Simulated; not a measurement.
**Al2O3: rattling a relaxed structure**

The structure comes from a generated guess, relaxed at this level; another structure or a mixture of phases may lie lower.

The calculation used DFT PBE, scalar-relativistic, plane waves, PAW. Settings: cutoff 420 eV, Γ-centred mesh 6×6×6 on the computed 10-atom cell, Gaussian smearing of 0.02 eV; no spin polarisation.

The cell below (10 atoms, space group C2/c (No. 15)) is relaxed within its symmetry.

```cif
data_structure
_symmetry_space_group_name_H-M 'P 1'
_symmetry_Int_Tables_number 1
_cell_length_a 4.7958
_cell_length_b 4.7958
_cell_length_c 4.8670
_cell_angle_alpha 101.596
_cell_angle_beta 101.596
_cell_angle_gamma 116.246
_cell_volume 92.84
loop_
_atom_site_label
_atom_site_type_symbol
_atom_site_fract_x
_atom_site_fract_y
_atom_site_fract_z
_atom_site_occupancy
Al1 Al 0.09173 0.90827 0.25000 1
Al2 Al 0.90827 0.09173 0.75000 1
Al3 Al 0.26845 0.73155 0.75000 1
Al4 Al 0.73155 0.26845 0.25000 1
O1 O 0.30316 0.11274 0.00732 1
O2 O 0.69684 0.88726 0.99268 1
O3 O 0.88726 0.69684 0.49268 1
O4 O 0.00000 0.50000 0.00000 1
O5 O 0.11274 0.30316 0.50732 1
O6 O 0.50000 0.00000 0.50000 1
```

For the test it was strained at random (σ = 1.5 % a component), the atoms were moved at random (σ = 0.05 Å), and all was relaxed again on a coarse 4×4×4 mesh (in the run’s order of axes) with 0.10 eV smearing, with no symmetry imposed.

Q: What happens?

A: It returns, within 1 meV/atom of the unmoved cell on that mesh and with the same symmetry when read at 0.1 Å. No instability shows in this cell; modes of other wave vectors, which need another repeat, aren't tested.

Wall-clock times with 10 atoms in the input, where recorded: PBE single point, 1.3 s; PBE cell relaxation (2 runs), 8.1 to 26 s each. They ran on 4 threads of Arm Neoverse V2. Launch command: `dft run input.yaml --threads 4 --pin off --max-ram 8192MiB --backend cpu --events-out ev --progress --plain --runs-dir out`. Each time covers all that its run computed. The hosts were shared with other jobs. The program was a development build.
